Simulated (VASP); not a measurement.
Wanted: the native input for a VASP 6.6.1 run.

```
Task                   : relaxation of cell and atoms
Functional             : BLYP
Potentials or basis    : VASP PAW PBE potentials, release 64 (Sn_d, S)
Cutoff                 : 600 eV
k mesh                 : 8 × 8 × 7
Occupations            : fermi-dirac, width 0.05 eV
Spin                   : no spin polarisation
Further INCAR settings : ALGO = Normal; EDIFF = 1e-06; IBRION = 2; EDIFFG = -0.01; NSW = 40; ISIF = 3
```

The structure of SnS lies in POSCAR:

```
SnS
1.0
    2.2852300000     -2.7595200000      0.0000000000
    2.2852300000      2.7595200000      0.0000000000
    0.0000000000      0.0000000000      3.6137600000
Sn S
1 1
Direct
    0.0000000000      0.0000000000      0.0000000000
    0.5000000000      0.5000000000      0.5000000000
```

The cell was built by a generator and needn't be a form met in nature.

One way to write it, as run:

INCAR

```
  AGGAC = 1.0
  AGGAX = 1.0
  ALDAC = 0.0
  ALDAX = 1.0
  ALGO = Normal
  EDIFF = 1E-6
  EDIFFG = -0.01
  ENCUT = 600
  GGA = B5
  IBRION = 2
  ISIF = 3
  ISMEAR = -1
  LASPH = True
  LCHARG = False
  LREAL = False
  LWAVE = False
  NELM = 60
  NSW = 40
  PREC = Accurate
  SIGMA = 0.05
```

KPOINTS

```
k-points
0
Gamma
  8 8 7
```

Potentials or basis: VASP PAW PBE potentials, release 64 (Sn_d, S).

Command:

```bash
$ cat potpaw_PBE.64/Sn_d/POTCAR potpaw_PBE.64/S/POTCAR > POTCAR
$ mpirun -np 1 vasp_std > vasp.out
```

Results of the run:

```
Relaxed volume                         : 31.85 Å³/atom
Relaxed cell                           : a = 4.435 Å, b = 4.435 Å, c = 4.008 Å, α = 90.00°, β = 90.00°, γ = 126.11°
Space group after relaxing (to 0.05 Å) : Cmmm (No. 65)
Energy gained by relaxing              : 93.5 meV/atom
Ionic steps                            : 33
Pressure after relaxing                : 0.0 GPa
Band gap on the k mesh                 : none (metal or under the smearing width)
```

Caveat: the volume moved by over 15 % at a fixed basis, so the end points are rough; the PAW data sets were made with another functional, which shifts forces and pressure a little.

Wall time 9.6 min on 1 thread of Intel(R) Xeon(R) 6975P-C (Granite Rapids), with other jobs on the host, peak memory 0.24 GiB.
